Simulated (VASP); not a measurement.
VASP 6.6.1 run: ZnSe

INCAR

```
LASPH = .TRUE.
PREC = Accurate
NSW = 0
ENCUT = 520
SIGMA = 0.1
NELM = 120
LREAL = .FALSE.
GGA = 91
ISIF = 2
EDIFF = 1E-7
LWAVE = .FALSE.
ISMEAR = -1
IBRION = -1
NBANDS = 16
LCHARG = .FALSE.
```

KPOINTS

```
KPOINTS created by Atomic Simulation Environment
0
Gamma
6 6 6
0 0 0
```

POSCAR

```
Zn Se
 1.0000000000000000
    -0.0295000000000000    2.8256999999999999    2.7328999999999999
     2.7665999999999999   -0.0045000000000000    2.7079000000000000
     2.7513000000000001    2.7854999999999999    0.0108000000000000
 Zn  Se
   1   1
Cartesian
  5.5005032500000004  2.8233338699999999  2.7738530199999998
  1.2975942400000000  1.4742427800000000  1.2060856800000002
```

The recommended PBE PAW datasets give the neutral cell 18 valence electrons.

Command

```
mpirun -np 1 vasp_std
```

OSZICAR

```
N       E                     dE             d eps       ncg     rms          rms(c)
DAV:   1     0.876192660020E+02    0.87619E+02   -0.87712E+03  3592   0.132E+03
DAV:   2    -0.673402449591E+00   -0.88293E+02   -0.82781E+02  4016   0.257E+02
DAV:   3    -0.604674325007E+01   -0.53733E+01   -0.53533E+01  4344   0.620E+01
DAV:   4    -0.608782549116E+01   -0.41082E-01   -0.41077E-01  4408   0.574E+00
DAV:   5    -0.608801015807E+01   -0.18467E-03   -0.18467E-03  4488   0.354E-01    0.579E+00
DAV:   6    -0.578847683574E+01    0.29953E+00   -0.59690E-01  5248   0.264E+01    0.429E+00
DAV:   7    -0.576449744315E+01    0.23979E-01   -0.18622E-01  4248   0.397E+00    0.180E+00
DAV:   8    -0.576350197830E+01    0.99546E-03   -0.50384E-03  5144   0.913E-01    0.505E-01
DAV:   9    -0.576349448295E+01    0.74953E-05   -0.12730E-03  4128   0.291E-01    0.649E-02
DAV:  10    -0.576358717384E+01   -0.92691E-04   -0.25100E-04  4848   0.163E-01    0.255E-02
DAV:  11    -0.576357213238E+01    0.15041E-04   -0.48698E-05  4616   0.887E-02    0.624E-03
DAV:  12    -0.576357291135E+01   -0.77897E-06   -0.69066E-06  4632   0.177E-02    0.182E-03
DAV:  13    -0.576357307403E+01   -0.16267E-06   -0.31853E-07  4400   0.484E-03    0.927E-04
DAV:  14    -0.576357307654E+01   -0.25136E-08   -0.12795E-08  3296   0.975E-04
   1 F= -.57635731E+01 E0= -.57635654E+01  d E =-.153610E-04
```

From OUTCAR

```
k-points           NKPTS =    112   k-points in BZ     NKDIM =    112   number of bands    NBANDS=     16

   NELECT =      18.0000    total number of electrons

   dimension x,y,z NGX =    30 NGY =   30 NGZ =   30
   dimension x,y,z NGXF=    60 NGYF=   60 NGZF=   60

  energy-cutoff  :      520.00
  volume of cell :       42.28
      direct lattice vectors                 reciprocal lattice vectors
    -0.029500000  2.825700000  2.732900000    -0.178383334  0.175485412  0.182541828
     2.766600000 -0.004500000  2.707900000     0.179307339 -0.177826215  0.185800103
     2.751300000  2.785500000  0.010800000     0.181247414  0.180696698 -0.184876088

 k-points in reciprocal lattice and weights: KPOINTS created by Atomic Simulation Env
   0.00000000  0.00000000  0.00000000       0.005
   0.16666667 -0.00000000  0.00000000       0.009
   0.33333333  0.00000000  0.00000000       0.009
   0.50000000  0.00000000  0.00000000       0.005
   0.00000000  0.16666667 -0.00000000       0.009
   0.16666667  0.16666667 -0.00000000       0.009
   0.33333333  0.16666667 -0.00000000       0.009
   0.50000000  0.16666667 -0.00000000       0.009
   ...

 E-fermi :   3.1488

 k-point     1 :       0.0000    0.0000    0.0000
  band No.  band energies     occupation
      1     -11.5791      2.00000
      2      -4.9054      2.00000
      3      -4.7675      2.00000
      4      -4.6137      2.00000
      5      -4.3358      2.00000
      6      -4.3041      2.00000
      7       1.8611      1.99999
      8       2.2551      1.99974
      9       2.3783      1.99910
     10       3.8473      0.00185
     11       7.7991      0.00000
     12       8.0359      0.00000
     13       8.4185      0.00000
     14      12.3279      0.00000
     15      13.5562      0.00000
     16      14.0630      0.00000

 k-point     2 :       0.1667   -0.0000    0.0000
  band No.  band energies     occupation
      1     -11.3930      2.00000
      2      -4.8715      2.00000
      3      -4.7562      2.00000
      4      -4.5978      2.00000
      5      -4.3368      2.00000
      6      -4.3010      2.00000
      7       0.2557      2.00000
      8       1.5778      2.00000
      9       2.2069      1.99984
     10       5.0573      0.00000
     11       7.9616      0.00000
     12       8.3346      0.00000
     13       8.9021      0.00000
     14      12.6672      0.00000
     15      12.8073      0.00000
     16      13.6703      0.00000

 k-point     3 :       0.3333    0.0000    0.0000
  band No.  band energies     occupation
      1     -10.9739      2.00000
      2      -4.8071      2.00000
      3      -4.6984      2.00000
      4      -4.4884      2.00000
      5      -4.3303      2.00000
      6      -4.2813      2.00000
      7      -2.0420      2.00000
      8       1.0786      2.00000
      9       1.9152      1.99999
     10       5.0394      0.00000
     11       8.2528      0.00000
     12       9.2262      0.00000
     13       9.9726      0.00000
     14      12.6768      0.00000
     15      13.3864      0.00000
     16      13.8248      0.00000

 ...

  Total        2.8089434      2.7418206      2.4038862      2.1847460      0.1647335      0.0124958
  in kB      106.4312761    103.8879829     91.0835977     82.7803457      6.2417781      0.4734686
  external PRESSURE =     100.4676189 kB  Pullay stress =       0.0000000 kB

 POSITION                                       TOTAL-FORCE (eV/Angst)
 -----------------------------------------------------------------------------------
      5.50050      2.82333      2.77385        -0.194793     -0.064284     -1.592956
      1.29759      1.47424      1.20609         0.194793      0.064284      1.592956
 -----------------------------------------------------------------------------------
    total drift:                               -0.000652      0.000292      0.000077

  FREE ENERGIE OF THE ION-ELECTRON SYSTEM (eV)
  ---------------------------------------------------
  free  energy   TOTEN  =        -5.7635730765 eV

  energy  without entropy=       -5.7635577155  energy(sigma->0) =       -5.76356540
```

It converged. Results: gap between bands v and c on the k mesh 1.47 eV; least direct gap on the k mesh 1.47 eV; pressure 10.0 GPa; largest force 1.61 eV/Å. Band v is the last that the valence electrons fill when counted band by band, and c is the next.

On sound settings PBEsol gives a gap of 1.35 eV on its mesh and a pressure of 6.4 GPa for the intended cell.

The run took about 94 s on one core of a shared host (Intel Xeon Platinum 8488C) and held 0.22 GiB at most.
